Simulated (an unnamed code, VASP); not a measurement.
# One calculation of CuO, two programs

```
CELL_PARAMETERS angstrom
2.55255 0.00000 0.00000
0.00000 2.55255 0.00000
0.00000 0.00000 2.55255
ATOMIC_POSITIONS crystal
Cu 0.00000 0.00000 0.00000
O 0.50000 0.50000 0.50000
```

Alike in both runs: task single point; functional PBE; k mesh 10 × 10 × 10; occupations fermi-dirac, width 0.05 eV; no spin polarisation.

|  | VASP | unnamed code |
| --- | --- | --- |
| version | VASP 6.6.1 | unnamed code |
| potentials or method | VASP PAW PBE potentials, release 64 (Cu, O), cutoff 520 eV | all-electron LAPW, scalar-relativistic |

|  | VASP | unnamed code | unnamed code less VASP |
| --- | --- | --- | --- |
| gap on the k mesh at the Fermi level (eV) | none | none | - |
| pressure (GPa) | 21.1 | 20.8 | -0.27 |

A gap of «none» marks a metal or a gap that the smearing closes. The unnamed code ran all-electron here, so the differences hold the error of VASP's frozen core and of both bases.

Caveats: an odd number of electrons without spin polarisation forces a metal; a magnetic or distorted state may lie lower; the run has no spin polarisation; semilocal functionals often make such compounds metallic where correlation or magnetic order opens a gap, which also shifts bond lengths; so large a pressure means that the cell lies far from this level's equilibrium, or that cutoff or potentials fall short (VASP).

Time and hardware:

|  | VASP | unnamed code |
| --- | --- | --- |
| wall time | not given | 7 s |
| run on | 1 core | 1 thread |
| processor | Intel Xeon Platinum 8488C (Sapphire Rapids) | AMD EPYC 7R43 (Zen 3) |
| launch command | `mpirun -np 1 vasp_std > vasp.out` | `dft run input.yaml --threads 1 --pin off --max-ram 3072MiB --backend cpu --events-out ev --progress --plain --runs-dir out` |

Each time is that of a single run on a shared host, so it is rough. A run may also have computed things that aren't shown. The unnamed code was a development build.
